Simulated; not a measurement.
Notes on SiGe2

```yaml
crystal:
  lattice:
    - [3.70565, 0.00000, 0.00000]
    - [-0.12004, 3.68901, 0.00000]
    - [0.00000, 0.00000, 29.27290]
  atoms:
    - { symbol: Si, position: [0.82940, 0.22893, 0.29037] }
    - { symbol: Si, position: [0.73397, 0.65531, 0.53234] }
    - { symbol: Si, position: [0.24311, 0.18348, 0.38323] }
    - { symbol: Si, position: [0.27344, 0.66553, 0.64032] }
    - { symbol: Ge, position: [0.75773, 0.20188, 0.47028] }
    - { symbol: Ge, position: [0.81496, 0.69875, 0.70755] }
    - { symbol: Ge, position: [0.23512, 0.74403, 0.45850] }
    - { symbol: Ge, position: [0.18970, 0.11853, 0.70963] }
    - { symbol: Ge, position: [0.83057, 0.72442, 0.37367] }
    - { symbol: Ge, position: [0.81823, 0.22453, 0.63387] }
    - { symbol: Ge, position: [0.24552, 0.64624, 0.31661] }
    - { symbol: Ge, position: [0.18210, 0.20914, 0.56174] }
```

Method: PBE, dipole correction along c, no spin polarisation; PAW, plane waves to 420 eV, 5×5×1 Γ-centred mesh, fermi-dirac occupations (width 0.1 eV), atoms fixed.

Formation energy: 0.82 eV an atom against the elements' usual phases (free molecules for gases, crystals otherwise, with no correction for O₂ or N₂), so at this geometry it isn't bound against them. Relaxing would lower it.
Contacts: Ge–Ge at 2.05 Å: least valence density 0.85 e/Å³ and ELF 0.59 there. Both are smooth PAW fields, read partly inside the augmentation spheres.
Forces: The largest is on Ge6: 7.13 eV/Å, components (-5.11, -4.90, 0.84). It makes 170° with the line to a nearest neighbour, Ge8 at 2.05 Å, pointing away from it.
Electronic structure: It is a metal, with about 5.9 states/eV a cell as the mean within 0.25 eV of the Fermi level, mostly Ge p (49 %) and Si p (31 %).

Origin: a slab in vacuum, so it need not be a known compound. Caveats: the exchange-correlation potential is rough where the density is thin; the k mesh is coarse if the cell is a metal; atoms or cell far from equilibrium; stress is the mean over slab and vacuum.

Timing: the run behind this (12 atoms in its input) needed 10 s of wall time on 2 threads (processor not recorded). The program was a development build.
